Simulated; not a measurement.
# GeBr2: one candidate of a structure search, part 2 of 2

The task: take a trial cell of GeBr2 to zero force and stress.

DFT PBE+D3(BJ), scalar-relativistic, plane waves, PAW.

## Step 4: Changing settings: mp_grid.grid [4, 4, 1], dr2_threshold 1.0e-08

File input.yaml:

```yaml
crystal:
  lattice:
    - [3.9891272534, -2.89e-08, 0.0]
    - [-1.9945636017, 3.4546855548, 0.0]
    - [0.0, 0.0, 14.0601665]
  atoms:
    - { symbol: Ge, position: [0.0, 0.0, 0.0] }
    - { symbol: Ge, position: [0.0, 0.0, 0.5] }
    - { symbol: Br, position: [0.3333333333, 0.6666666667, 0.115727] }
    - { symbol: Br, position: [0.6666666667, 0.3333333333, 0.884273] }
    - { symbol: Br, position: [0.3333333333, 0.6666666667, 0.384273] }
    - { symbol: Br, position: [0.6666666667, 0.3333333333, 0.615727] }
basis:
  ecutwfc: 420
kpoints:
  mp_grid: { grid: [4, 4, 1] }
hamiltonian:
  xc: pbe
  dispersion: d3bj
scf:
  occupations: { method: gaussian, width: 0.02 }
  convergence: { dr2_threshold: 1.0e-08 }
output:
  forces: true
  eigenvalues: true
  stress: true
```

On the command line:

```console
$ dft run input.yaml --threads 4 --pin off --max-ram 8192MiB --backend cpu --events-out ev --progress --plain --runs-dir out
```

What it wrote:

```text
Warning: output.stress: scf.convergence.dr2_threshold = 1e-8 eV is looser than the 6e-10 eV advised for a printed stress (1e-10 eV for each atom of the cell: 6). What an SCF threshold leaves in a stress goes as its square root, and in the free energy as the threshold itself, and one threshold admits the most on a small cell: of the crystals measured, under no hybrid functional and no lock of the moments, on runs that ended without the residual-converged pass, on stresses that held no estimate of that error, the worst erred by over 100 MPa in a component at 1e-7 eV an atom and by under 5 at 1e-10. Set scf.convergence.dr2_threshold to 6e-10 eV or tighter. The threshold is an SCF's pass mark: one that does not reach it within its budget of iterations ends unconverged, or closes short of it on a stop that the run arms, and scf.convergence.dr2_threshold's page says what that costs each kind of run
Warning: RAYON_NUM_THREADS=4 ignored (pool sized by the plan → 4); use --threads N
Engine: dft, aarch64-unknown-linux-gnu
Pseudopotentials: kind: paw
Pseudopotential: Ge, paw, valence charge 14, recommended cutoff 420 eV (normal), Ge.paw
Pseudopotential: Br, paw, valence charge 7, recommended cutoff 420 eV (normal), Br.paw
Functional definition: PBE
  parameter kappa = 0.804
  parameter beta = 0.06672455060314922
  exchange = pbe_x(kappa = kappa, mu = beta*pi^2/3)
  correlation = pbe_c(beta = beta)
Crystal: 6 atoms, lattice volume = 193.766 Å³
Basis set: ecut = 420 eV, 3839 PW (Γ), exchange–correlation on 54×54×192 points (8 copies of the dense FFT grid, shifted against one another)
Bands: 34, of which v1, the nominal top of the filled ones, is band 28 counted from 1 (27 counted from 0)
Symmetry: 24 space group operations
Space group: P63/mmc (ITA 194), of the structure as read, at distance tolerance 5.8e-5 Å
k-points: 4 of 16
Non-local potential: Ge, projectors of the file, l = 0: 2, l = 1: 2, l = 2: 3, l = 3: 1
Non-local potential: Br, projectors of the file, l = 0: 2, l = 1: 2, l = 2: 2
PAW form: soft (Blöchl's): semilocal exchange-correlation on the pseudo side does not see the compensation charge
PAW one-centre angular grid: Ge, 590 points (default); XC on 64 Gauss nodes
PAW one-centre angular grid: Br, 110 points (default); XC on 64 Gauss nodes
Initial density: superposition of atomic densities (neutral atoms: chi_scale 0, normalization atom), corrected by the library's trained network
Initial wavefunctions: pseudopotential atomic-orbital guess
Functional: x = pbe(κ = 0.804, μ = 0.2195149727645171), c = pbe(β = 0.06672455060314922)
SCF iter   1: F=—  HF=-19727.407239 eV  |F-HF|=—  |Δ(HF+E_count)|=         —  Δρ=1.19e-3  dr2=4.70e-3  ethr=1.77e-3  ⟨swp⟩=7.0  Hψ=618  notcnv=0
preconditioner: auto → Resta (q_TF=auto, 2.218 Å⁻¹)  ε∞=4.1  [insulator: Δε(μ)=2.316 eV  Ē_g=9.153 eV  σ=0.020 eV  W_gap=1.00  n_scr=38 (ndim 8)  ℏωp=16.0 eV  f_vac=0.145  D(μ)=0.00/eV (n_scr^D=0)  ε∞_Penn≈4.1]
SCF iter   2: F=—  HF=-19727.406638 eV  |F-HF|=—  |Δ(HF+E_count)|=   6.01e-4  Δρ=5.32e-4  dr2=6.42e-4  ethr=8.40e-6  ⟨swp⟩=2.0  Hψ=274  notcnv=0
SCF iter   3: F=—  HF=-19727.406998 eV  |F-HF|=—  |Δ(HF+E_count)|=   3.60e-4  Δρ=2.25e-4  dr2=1.70e-4  ethr=1.15e-6  ⟨swp⟩=3.0  Hψ=261  notcnv=0
automatic band count: iteration 3 solves 33 bands in place of 34: the levels show a gap, and the empty bands left out lie too high to hold charge; the band table lists the bands solved (type scf.n_extra_bands for more)
SCF iter   4: F=—  HF=-19727.407121 eV  |F-HF|=—  |Δ(HF+E_count)|=   1.23e-4  Δρ=8.88e-5  dr2=2.05e-5  ethr=3.04e-7  ⟨swp⟩=2.0  Hψ=243  notcnv=0
SCF iter   5: F=—  HF=-19727.407096 eV  |F-HF|=—  |Δ(HF+E_count)|=   2.52e-5  Δρ=3.71e-5  dr2=2.90e-6  ethr=3.66e-8  ⟨swp⟩=2.0  Hψ=243  notcnv=0
SCF iter   6: F=—  HF=-19727.407100 eV  |F-HF|=—  |Δ(HF+E_count)|=   4.80e-6  Δρ=5.08e-6  dr2=5.83e-8  ethr=5.18e-9  ⟨swp⟩=2.0  Hψ=191  notcnv=0
SCF iter   7: F=-19727.407101 eV  HF=-19727.407101 eV  |F-HF|=1.20e-8  |Δ(HF+E_count)|=   2.41e-7  Δρ=1.16e-6  dr2=3.53e-9  ethr=1.79e-11  ⟨swp⟩=6.5  Hψ=584  notcnv=0
SCF 1 converged in 7 iterations: F = -19727.407101 eV  dr2 = 3.53e-9
SCF converged after 7 iterations
Free energy (F): -19727.407101 eV
Harris-Foulkes:  -19727.407101 eV  (|F-HF|=1.20e-8)
Internal energy: -19727.407101 eV  (E = F + TS)
E sigma→0 (E₀):  -19727.407101 eV
Fermi energy:    3.774078 eV
--- Per-component energies (eV) ---
  E_band       = -520.217761
  E_kinetic    = 747.475675
  E_local      = -7568.204427  (includes V_loc(G=0)·N_el)
  E_nonlocal   = 1104.370499
  E_hartree    = 3189.097511
  E_xc         = -1205.806187
  E_vxc        = -538.398533  (∫ρ·V_xc dr)
  E_paw        = -13011.043063  (= ΣΔE_a)
  E_vpaw       = -643.656138  (= ΣTr[D̂ρ^β])
  E_aug_tail   = 0.000627  (compensation charges beyond the density's cutoff)
  E_ewald      = -2981.993109
  E_disp       = -1.304626  (pairwise vdW)
  E_smearing   = -0.000000  (= −TS)
  E_closure    = -0.000000  (closes the sum)
  Σ components = -19727.407101   (vs F -19727.407101, Δ=0.00e0)
--- Forces (eV/Å), atoms counted from 1 ---
  atom   1  Ge    -0.00000000     0.00000000     0.00000000
  atom   2  Ge     0.00000000    -0.00000000     0.00000000
  atom   3  Br     0.00000000    -0.00000000    -0.00922528
  atom   4  Br    -0.00000000     0.00000000     0.00922528
  atom   5  Br     0.00000000    -0.00000000     0.00922528
  atom   6  Br    -0.00000000     0.00000000    -0.00922528
  max |Σ_I F_I| component: 7.40e-17 eV/Å
--- Stress (GPa, compression-positive) ---
        0.031094      -0.000000       0.000000
        0.000000       0.031094       0.000000
        0.000000       0.000000       0.123521
  P = ⅓ Tr σ = 0.0619 GPa (0.619 kbar)
--- Band table (eV) ---
  k-point 0: bands = ["-21.3787", "-21.3787", "-21.3782", "-21.3782", "-21.3782", "-21.3782", "-21.3755", "-21.3755", "-21.3755", "-21.3755", "-11.9384", "-11.8745", "-11.4218", "-11.3382", "-4.2230", "-4.0663", "0.4229", "1.1892", "1.1892", "1.2501", "1.2501", "1.2973", "1.3235", "1.3235", "1.3918", "1.3918", "1.7394", "2.5208", "4.9228", "5.1040", "6.1667", "6.1667", "6.2136"]
  k-point 1: bands = ["-21.3809", "-21.3809", "-21.3776", "-21.3776", "-21.3775", "-21.3775", "-21.3756", "-21.3756", "-21.3739", "-21.3739", "-11.6784", "-11.6125", "-11.2951", "-11.2150", "-4.3664", "-4.2871", "-0.6021", "-0.3858", "0.1576", "0.4691", "0.5162", "0.5703", "0.5877", "1.3320", "1.3796", "1.4150", "2.3574", "2.6250", "5.5378", "5.9667", "6.6103", "6.6682", "6.6996"]
  k-point 2: bands = ["-21.3836", "-21.3836", "-21.3778", "-21.3778", "-21.3776", "-21.3776", "-21.3743", "-21.3743", "-21.3715", "-21.3715", "-11.3313", "-11.2608", "-11.2137", "-11.1395", "-4.6856", "-4.6620", "-1.4596", "-1.3027", "-0.2243", "0.1031", "0.1551", "0.2078", "0.6782", "1.1759", "1.2672", "1.3102", "1.7282", "2.0284", "5.7241", "6.1618", "6.8256", "6.8344", "6.9749"]
  k-point 3: bands = ["-21.3818", "-21.3818", "-21.3789", "-21.3789", "-21.3762", "-21.3762", "-21.3753", "-21.3753", "-21.3726", "-21.3726", "-11.3538", "-11.2842", "-11.1933", "-11.1181", "-4.6193", "-4.5982", "-1.0099", "-0.8845", "-0.8362", "-0.5856", "-0.1259", "0.0397", "0.5692", "0.8648", "0.9451", "1.4201", "2.3790", "2.5954", "6.2883", "6.5055", "6.7173", "7.0260", "7.0721"]
```

Wall time 1.2 s (4 threads of Arm Neoverse V1, shared host); peak memory 0.42 GiB.

| run | ending | energy change | pressure (GPa) | gap (eV) | force (eV/Å) | cycles | time |
| --- | --- | --- | --- | --- | --- | --- | --- |
| step 3 | converged | 0 | 0.0 | 2.14 | 0.00 | - | 7.7 s |
| variant | converged | +4.7 meV/atom | 0.1 | 2.30 | 0.01 | 7 | 1.2 s |

Changing the k-point mesh and convergence setting moves the energy by +4.7 meV/atom, and the gap on the mesh goes from 2.14 to 2.30 eV. Sampling errors of the energy have no fixed sign. Of the settings changed, the mesh is the one that moves energies this far. A gap read on a mesh depends on which points the mesh holds, and a coarse mesh shifts the density too. The variant is not converged in its settings.

## Step 5: Outcome

The summary covers parts 1 to 2.

| quantity | value |
| --- | --- |
| symmetry at the end (tolerance 0.02 Å) | space group P6_3/mmc (No. 194) |
| conventional cell | a = 3.989 Å, b = 3.989 Å, c = 14.060 Å, α = 90.00°, β = 90.00°, γ = 120.00° |
| volume | 32.29 Å³/atom |
| energy over the elements | -0.56 eV/atom |
| gap on the mesh | 2.14 eV |

**Reading.** The space group P6_3/mmc (No. 194) is kept, at nearly the size of the first guess. It lies below the elements, which doesn't yet make it stable: competing phases were not computed in this session. No finished test with a distortion of lower symmetry is shown, so the end may be a saddle point.
